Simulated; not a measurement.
Input and output of a band-structure calculation on AlGa3Sb4, ordered on the zincblende lattice with 8 atoms a cell (PBE). Cell and atoms come from a relaxation with r2SCAN.

```yaml
crystal:
  lattice:
    - [-3.0726132496, 3.0726132496, 6.1445321059]
    - [3.0726132496, -3.0726132496, 6.1445321059]
    - [3.0726132496, 3.0726132496, -6.1445321059]
  atoms:
    - { symbol: Al, position: [0.0, 0.0, 0.0] }
    - { symbol: Sb, position: [0.3764378297, 0.3764378297, 0.5022308329] }
    - { symbol: Ga, position: [0.75, 0.25, 0.5] }
    - { symbol: Sb, position: [0.1257930032, 0.6235621703, 0.0] }
    - { symbol: Ga, position: [0.5, 0.5, 0.0] }
    - { symbol: Sb, position: [0.8742069968, 0.8742069968, 0.4977691671] }
    - { symbol: Ga, position: [0.25, 0.75, 0.5] }
    - { symbol: Sb, position: [0.6235621703, 0.1257930032, 0.0] }
kpoints:
  mp_grid: { grid: [6, 6, 6] }
  band_path:
    path:
      - [[0.0, 0.0, 0.0], [-1.348475213453e-17, 1.348475213453e-17, 0.5], [0.25, 0.25, 0.25], [1.476586528111e-17, 0.5, -1.476586528111e-17], [0.0, 0.0, 0.0], [0.5, 0.5, -0.5], [0.3125141270434, 0.6874858729566, -0.3125141270434]]
      - [[-0.3125141270434, 0.3125141270434, 0.3125141270434], [0.0, 0.0, 0.0]]
      - [[-1.348475213453e-17, 1.348475213453e-17, 0.5], [-0.1250282540869, 0.1250282540869, 0.5]]
      - [[0.5, 0.5, -0.1250282540869], [0.5, 0.5, -0.5]]
    npoints: 10
hamiltonian:
  xc: pbe
scf:
  occupations: { method: fermi_dirac, width: 0.02 }
  n_extra_bands: 6
output:
  forces: true
  stress: true
  eigenvalues: true
```

In the abridged output below, numbers in square brackets stand for lines, or ends of lines, that were taken out.
```
Functional definition: PBE
Crystal: 8 atoms, lattice volume = 232.041 Å³
[1]
Bands: 57, of which v1, the nominal top of the filled ones, is band 51 counted from 1 (50 counted from 0)
[2]
SCF 1 converged in 7 iterations: F = -37825.792576 eV  dr2 = 7.08e-8
Free energy (F): -37825.792576 eV
[3]
--- Forces (eV/Å), atoms counted from 1 ---
[4]
--- Stress (GPa, compression-positive) ---
        1.719777       0.000000       0.000000
        0.000000       1.719777       0.000000
        0.000000       0.000000       1.724154
  P = ⅓ Tr σ = 1.7212 GPa (17.212 kbar)
--- Band table (eV; the first three rows and the last of 30) ---
[5]
```

The rows of the band table are 0: (0, 0, 0) = Γ, 1: (0, 0, 1/6), 2: (0, 0, 1/3), 29: (-1/2, -1/2, -1/2) = M.

Problem. Give the withheld lines. They hold the forces, the Fermi energy and the band table, cutoff and plane waves at Γ, the symmetry found.

Solution.
```
[1]
Basis set: ecut = 420 eV, 4565 PW (Γ)
[2]
Symmetry: 8 space group operations
Space group: I-42m (ITA 121)
[3]
Fermi energy:    7.367321 eV
[4]
  atom   1  Al      0.00000      0.00000      0.00000
  atom   2  Sb    -0.03343    -0.03343    -0.03295
  atom   3  Ga      0.00000      0.00000      0.00000
  atom   4  Sb      0.03343    -0.03343      0.03295
  atom   5  Ga      0.00000      0.00000      0.00000
  atom   6  Sb      0.03343      0.03343    -0.03295
  atom   7  Ga      0.00000      0.00000      0.00000
  atom   8  Sb    -0.03343      0.03343      0.03295
[5]
  k-point 0: bands = […, 4.2232, 4.7618, 4.7618, 7.1965, 7.1999, 7.1999, 7.5140, 8.2828, 8.4753, 10.0655, …]
  k-point 1: bands = […, 4.9290, 4.9582, 4.9613, 5.2939, 6.5368, 7.0870, 8.4654, 8.7259, 9.7741, 10.0173, …]
  k-point 2: bands = […, 4.9398, 5.2549, 5.3983, 5.7863, 5.8073, 6.6949, 8.8334, 8.8730, 9.0085, 9.4990, …]
  k-point 29: bands = […, 4.7618, 4.7633, 5.5947, 5.5947, 5.6712, 5.6712, 8.0893, 8.2704, 8.4704, 8.4704, …]
```
The trailing digits, and the zero of the energies, depend on the potentials and thresholds.

Command: `dft run input.yaml --threads 4 --pin off --max-ram 6451MiB --backend cpu --events-out ev --progress --plain --runs-dir out`. Wall time 11 s on 4 threads of Intel(R) Xeon(R) 6975P-C (Granite Rapids) (shared host); peak host memory 1.1 GiB.

The cell comes from a prototype generator: it can be a known phase or a hypothetical one. Spin polarisation is off.

Spin-orbit coupling is left out, which matters wherever the heavy atoms make up the band edges.
